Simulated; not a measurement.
## TaCoSn2, a known structure type with other elements, at an estimated volume

```
Ta Sn Co
1.0
     7.68379    0.00000    0.00000
     0.00000    5.90479    0.00000
    -3.31110    0.00000    6.55798
Ta Sn Co
4 8 4
Direct
  0.49040 0.48460 0.19940
  0.50960 0.98460 0.30060
  0.50960 0.51540 0.80060
  0.49040 0.01540 0.69940
  0.18040 0.75010 0.09100
  0.81960 0.25010 0.40900
  0.81960 0.24990 0.90900
  0.18040 0.74990 0.59100
  0.72760 0.74310 0.63780
  0.27240 0.24310 0.86220
  0.27240 0.25690 0.36220
  0.72760 0.75690 0.13780
  0.39850 0.65260 0.44420
  0.60150 0.15260 0.05580
  0.60150 0.34740 0.55580
  0.39850 0.84740 0.94420
```

Level: PBE, no spin polarisation; 420 eV; 4×5×5 Γ-centred mesh; fermi-dirac occupations (width 0.1 eV); the program, fixed geometry.

(1) Where is the largest force?

(2) Describe some of the short contacts.

(3) Metal or insulator?

(4) What does the stress say?

(5) Give the Bader charges.

Origin: a known structure type with other elements, at an estimated volume, so it need not be a known compound. Caveats: no spin polarisation, so a magnetic state may lie lower; atoms or cell far from equilibrium.

Results:

(1) The largest is on Sn9 (and as large on other atoms): 5.51 eV/Å, components (5.09, -0.61, 2.01). It makes 157° with the line to a nearest neighbour, Co13 at 2.34 Å, pointing away from it.

(2) Co–Co at 2.28 Å: least valence density 0.53 e/Å³ and ELF 0.29 there. Sn–Co at 2.34 Å: least valence density 0.53 e/Å³ and ELF 0.27 there. Ta–Co at 2.42 Å: least valence density 0.53 e/Å³ and ELF 0.30 there. These are pseudo-fields; inside the PAW spheres they differ from the all-electron ones.

(3) It is a metal, with about 15 states/eV a cell as the mean within 0.25 eV of the Fermi level, mostly Ta d (32 %), Co d (30 %) and Sn p (29 %).

(4) The pressure is 32.6 GPa (compression positive), so with the atoms held at these fractions the cell would first expand; the forces are large, so a full relaxation may end otherwise. The principal stresses 27.4, 29.7, 40.8 GPa differ, so its shape would change too.

(5) Bader charges in e: Ta +0.72, Co -0.77, Sn -0.02 to +0.08. In the mean Ta gives up most and Co takes most.

Time and hardware: the run behind this (16 atoms in its input) took 6.4 min of wall time on one thread of Arm Neoverse V1, with a peak memory of 1.2 GiB. The command was `dft run input.yaml --threads 1 --pin off --max-ram 2560MiB --backend cpu --events-out ev --progress --plain --runs-dir out`. The host was shared, so the time is rough. The program was a development build.
